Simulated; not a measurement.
RbBr in the NiAs-type structure, relaxed with r2SCAN, was run under altered settings. All numbers are computed, without spin polarisation but where a row says otherwise.

```
CELL_PARAMETERS angstrom
4.77109 0.00000 0.00000
-2.38554 4.13188 0.00000
0.00000 0.00000 8.41015
ATOMIC_POSITIONS crystal
Rb 0.00000 0.00000 0.00000
Rb 0.00000 0.00000 0.50000
Br 0.33333 0.66667 0.25000
Br 0.66667 0.33333 0.75000
```

The base run's other keys:
```yaml
kpoints:
  mp_grid: { grid: [6, 6, 2] }
hamiltonian:
  xc: pbe
scf:
  occupations: { method: fixed }
  n_extra_bands: 5
```

It takes 6 iterations with 3167 plane waves at 420 eV and 14 k points, and leaves a mean stress of +0.56 GPa. The gap over this mesh is 4.234 eV. It ran on 4 threads of Arm Neoverse N1, with other jobs on the host.

Outcomes, with energy and stress as changes against the base:
```
                             setting            outcome  ΔF (meV/atom)  Δ mean stress (GPa)  gap on the mesh (eV)  iterations  wall time
  kpoints.mp_grid.shift: [0, 0, 0.5]          converged            0.0                 0.00                 4.616           6      1.2 s
    scf.occupations: fermi_dirac 0.5          converged           -3.6                +0.04                 4.238           6      1.8 s
               scf.n_extra_bands: 24          converged            0.0                 0.00                 4.234           6      2.4 s
scf.convergence.dr2_threshold: 1e-12          converged            0.0                 0.00                 4.234           8        2 s
     kpoints.mp_grid.grid: [8, 8, 1]          converged           -1.0                -0.02                 4.236           6      1.5 s
                 scf.mixing.ndim: 30          converged            0.0                 0.00                 4.234           6      1.7 s
              basis.ecutrho_ratio: 8          converged            0.0                 0.00                 4.234           6        2 s
         scf.eigensolver.kind: dense            refused              –                    –                     –           –      0.2 s
                scf.n_extra_bands: 0          converged            0.0                 0.00                 4.234           6      1.6 s
                 hamiltonian.xc: lda          converged              –                -2.09                 3.826           6      1.7 s
                  basis.ecutwfc: 250  converged, warned            +92                 0.00                 4.259           6     0.96 s
          scf.occupations: cold 0.05          converged            0.0                 0.00                 4.234           5      1.7 s
                hamiltonian.xc: scan            refused              –                    –                     –           –     0.04 s
```
A dash marks a value that wasn't obtained or can't be compared. Stress is positive in compression. The base took 2.5 s.

- kpoints.mp_grid.shift: [0, 0, 0.5]. The free energy moves by 0.0 meV an atom, the mean stress by 0.00 GPa and the gap on the mesh by +0.382 eV (to 4.616). The gap changes mostly because other points are sampled; a mesh that misses a band edge overestimates it.
- scf.occupations: fermi_dirac 0.5. The free energy moves by -3.6 meV an atom, the mean stress by +0.04 GPa and the gap on the mesh by +0.004 eV (to 4.238). The term −TS is -24 meV an atom. A width of 0.5 eV moves electrons across a gap of 4.23 eV: this is no longer the ground state.
- scf.eigensolver.kind: dense. It is rejected at once. Error: memory limit exceeded: the `scf loop` phase needs 5.94 GiB against the run's memory maximum of 3.60 GiB; largest carriers: dense eigenproblem work in flight 3.24 GiB, dense eigenproblem matrices 2.18 GiB, unmodelled-tail allowance 0.36 GiB, projector tables 0.05 GiB, ion tables 0.03 GiB […]
- hamiltonian.xc: lda. The mean stress moves by -2.09 GPa and the gap on the mesh by -0.409 eV (to 3.826). It's another functional on the same cell, so totals aren't comparable.
- basis.ecutwfc: 250. 1497 plane waves in place of 3167. The free energy moves by +92 meV an atom, the mean stress by 0.00 GPa and the gap on the mesh by +0.025 eV (to 4.259). The basis is too small: these are errors of the cutoff. Warned: cutoff below recommended.
- hamiltonian.xc: scan. It is rejected at once. Error: YAML parse error: line 14 column 7: hamiltonian.xc: unknown variant `scan`, expected one of […]

Within 1 meV an atom, 0.1 GPa and 0.005 eV of the base stay: scf.n_extra_bands: 24; scf.convergence.dr2_threshold: 1e-12; scf.mixing.ndim: 30; basis.ecutrho_ratio: 8; scf.n_extra_bands: 0; scf.occupations: cold 0.05.

Spin-orbit coupling is left out.
